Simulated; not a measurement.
The calculation used DFT PBE, scalar-relativistic, plane waves, PAW. All cells share a 420 eV cutoff and Γ-centred k meshes spaced at most about 0.3 Å⁻¹ (about 0.25 or finer for metals, 2π included). No spin polarisation in the final relaxations.

These are static total energies at zero pressure.

Two relaxed structures of ScAs₅:

A. Space group F-43m (No. 216), cubic, a = 7.820 Å. Around Sc lie 16 As at 3.24–3.39 Å; around As on a site of symmetry 3m lie 6 As at 2.75–2.78 Å, 3 As at 3.24 Å and 3 Sc at 3.24 Å; around As on a site of symmetry -43m lie 12 As at 3.24 Å and 4 Sc at 3.39 Å.

B. Space group P-6m2 (No. 187), hexagonal, a = 3.743 Å, c = 10.477 Å. Sc has 6 As at 2.76 Å; As on a site of symmetry 3m has 6 As at 2.77–2.80 Å; As on a site of symmetry -6m2 is surrounded by 6 As at 2.80 Å; around As on a second site of symmetry 3m lie 3 Sc at 2.76 Å and 3 As at 2.77 Å.

Problem. Which is lower in energy, and by how much?

Solution. B is lower, by 182 meV/atom. A has space group F-43m (No. 216), 19.9 Å³/atom and no gap on its mesh; B has space group P-6m2 (No. 187), 21.2 Å³/atom and no gap. Counting As atoms around Sc (those within 1.25 times the shortest such distance or 1.15 times the sum of covalent radii), A has Sc 16 and B has Sc 6. The lower one is the more open, so pressure narrows the difference. Both come from invented guesses.

Cells relaxed within their symmetry can be saddle points.

Run times: of two of the runs behind this (PBE cell relaxation; inputs of 6 atoms), the shorter needed 73 s of wall time and the longer 7.4 min, on one thread of Arm Neoverse V1. Launch command: `dft run input.yaml --threads 1 --pin off --max-ram 2560MiB --backend cpu --events-out ev --progress --plain --runs-dir out`. The hosts were shared, so the times are rough. The program was a development build.
